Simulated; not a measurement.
Here is an unrelaxed guess for YF4.

```cif
data_structure
_symmetry_space_group_name_H-M 'P 1'
_symmetry_Int_Tables_number 1
_cell_length_a 4.0294
_cell_length_b 4.0294
_cell_length_c 4.0294
_cell_angle_alpha 90.000
_cell_angle_beta 90.000
_cell_angle_gamma 90.000
_cell_volume 65.42
loop_
_atom_site_label
_atom_site_type_symbol
_atom_site_fract_x
_atom_site_fract_y
_atom_site_fract_z
_atom_site_occupancy
Y1 Y 0.00000 0.00000 0.00000 1
F1 F 0.50000 0.50000 0.50000 1
F2 F 0.00000 0.50000 0.50000 1
F3 F 0.50000 0.00000 0.50000 1
F4 F 0.50000 0.50000 0.00000 1
```

Computed with DFT PBE, scalar-relativistic, plane waves, PAW. Settings: cutoff 420 eV, Γ-centred mesh 4×4×4 on the computed 5-atom cell, Gaussian smearing of 0.10 eV; collinear spin from starting moments 0.0 1.0 1.0 1.0 1.0 μB.

The zero of energy is the elements' standard structures at the same level (F₂ as a molecule); no fitted shifts are applied.

Task: How far from equilibrium is it?

Result: The pressure is -1.7 GPa (it wants to contract), the largest force is 0.00 eV/Å (symmetry fixes the atoms), and the energy is −1.75 eV/atom against the elements. The shortest distance is 2.01 Å.

Task: Is it a good guess?

Result: A good one: relaxing gains under 0.1 eV/atom (the start's value is from the coarse mesh, so the gain is rough) in 6 ionic steps and ends at −1.75 eV/atom on the finer mesh. The symmetry stays Pm-3m (No. 221). The volume per atom shrinks by 1.2 %, from 13.1 to 12.9 Å³. The shortest distance stays 2.01 Å (F–F). Conventional cell: a = 4.013 Å. Around Y lie 12 F at 2.84 Å and 8 F at 3.48 Å; F on a site of symmetry m-3m has 6 F at 2.01 Å (long contacts); F on a site of symmetry 4/mmm has 2 F at 2.01 Å, 4 Y at 2.84 Å and 8 F at 2.84 Å.

The last run used collinear spin, a 10×10×10 mesh for its 5-atom cell and Gaussian smearing of 0.10 eV. Another magnetic order may lie lower. The relaxation can't lower the symmetry of the start, and the grade says only how near the guess is to its own end. A structure relaxed within its symmetry needn't be a true minimum. Another cell of YF4 relaxed alike, in Im-3m, lies 1.39 eV/atom lower, so this cell isn't the stable form at this level.

Wall-clock times with 5 atoms in the input, where recorded: PBE single point, 5.6 s; PBE cell relaxation (2 runs), 8.4 to 21 s each. They ran on one thread of AMD EPYC 9R45 (Zen 5). Launch command: `dft run input.yaml --threads 1 --pin off --max-ram 2560MiB --backend cpu --events-out ev --progress --plain --runs-dir out`. The times give a sense of scale, and aren't a controlled comparison. The hosts were shared with other jobs. The program was a development build.
